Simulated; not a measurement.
## KSbO₃ single point

The input, for the program (plane waves, PAW):

```yaml
crystal:
  lattice:
    - [2.867181, 4.966102, 0.0]
    - [-2.867181, 4.966102, 0.0]
    - [0.0, -3.310731, 5.744822]
  atoms:
    - { symbol: K, position: [0.6391, 0.6391, 0.9173] }
    - { symbol: K, position: [0.3609, 0.3609, 0.0827] }
    - { symbol: Sb, position: [0.83904, 0.83904, 0.51712] }
    - { symbol: Sb, position: [0.16096, 0.16096, 0.48288] }
    - { symbol: O, position: [0.8099, 0.0413, 0.2914] }
    - { symbol: O, position: [0.4402, 0.8099, 0.2914] }
    - { symbol: O, position: [0.0413, 0.4402, 0.2914] }
    - { symbol: O, position: [0.1901, 0.9587, 0.7086] }
    - { symbol: O, position: [0.5598, 0.1901, 0.7086] }
    - { symbol: O, position: [0.9587, 0.5598, 0.7086] }
  symmetry: { tolerance: 0.0003 }
kpoints:
  mp_grid: { grid: [6, 6, 6], shift: [0, 0, 0] }
magnetization:
  spin_polarized: false
scf:
  occupations: { method: fermi_dirac }
  lower_state_search: "off"
  max_iter: 200
hamiltonian:
  pseudopotentials: { kind: paw }
  xc: pbe
basis:
  ecutwfc: 420
  fft_grid_basis: typed
output:
  forces: true
  stress: true
  eigenvalues: true
  bader: true
  populations: true
  elf: true
  write_potential: true
  volumetric_format: npy
  dos:
    e_range: [-12, 8]
    de: 0.05
    projected: { site_lists: { K: [K], O: [O], Sb: [Sb] } }
checkpoint:
  read: saved_state
```

The run starts from an earlier solution of this cell. 

Output (shortened):

```
Free energy (F): -19448.8889 eV
Harris-Foulkes:  -19448.8889 eV  (|F-HF|=2.84e-7)
Internal energy: -19448.8888 eV  (E = F + TS)
E sigma→0 (E₀):  -19448.8889 eV
Entropy (-TS):    0.0000 eV (-0.008 meV/atom)
Fermi energy:    5.7995 eV
--- Forces (eV/Å), atoms counted from 1 ---
  atom   1  K      0.0000     0.0000     0.1198
  atom   2  K      0.0000     0.0000    -0.1198
  atom   3  Sb     0.0000     0.0000    -0.0834
  atom   4  Sb     0.0000     0.0000     0.0834
  atom   5  O      1.1783     0.2541     1.6138
  atom   6  O     -0.8092     0.8933     1.6138
  atom   7  O     -0.3690    -1.1475     1.6138
  atom   8  O     -1.1783    -0.2541    -1.6138
  atom   9  O      0.8092    -0.8933    -1.6138
  atom  10  O      0.3690     1.1475    -1.6138
--- Stress (GPa, compression-positive) ---
      -10.2707       0.0000       0.0000
        0.0000     -10.2707       0.0000
        0.0000       0.0000      -4.6895
  P = ⅓ Tr σ = -8.4103 GPa (-84.103 kbar)
--- Löwdin populations: 10 sites ---
  site symbol       q [e]
     0      K      8.1839
     1      K      8.1839
     2     Sb     13.0389
     3     Sb     13.0389
     4      O      6.8431
     5      O      6.8431
     6      O      6.8431
     7      O      6.8431
     8      O      6.8431
     9      O      6.8431
  spilling = 0.0059 (of n_electrons = 84.0000)
--- Bader charges: 10 sites ---
  site symbol  charge [e]  shift [e]
     0      K      0.8455     0.0001
     1      K      0.8455     0.0001
     2     Sb      2.5450     0.0047
     3     Sb      2.5450     0.0047
     4      O     -1.1302     0.0015
     5      O     -1.1301     0.0015
     6      O     -1.1302     0.0015
     7      O     -1.1302     0.0015
     8      O     -1.1302     0.0015
     9      O     -1.1302     0.0015
```

Origin: a known structure type with other elements, at an estimated volume, so it need not be a known compound. Caveats: atoms or cell far from equilibrium.

Time and hardware: the run behind this (10 atoms in its input) needed 67 s of wall time on one thread (processor not recorded). The program was a development build.
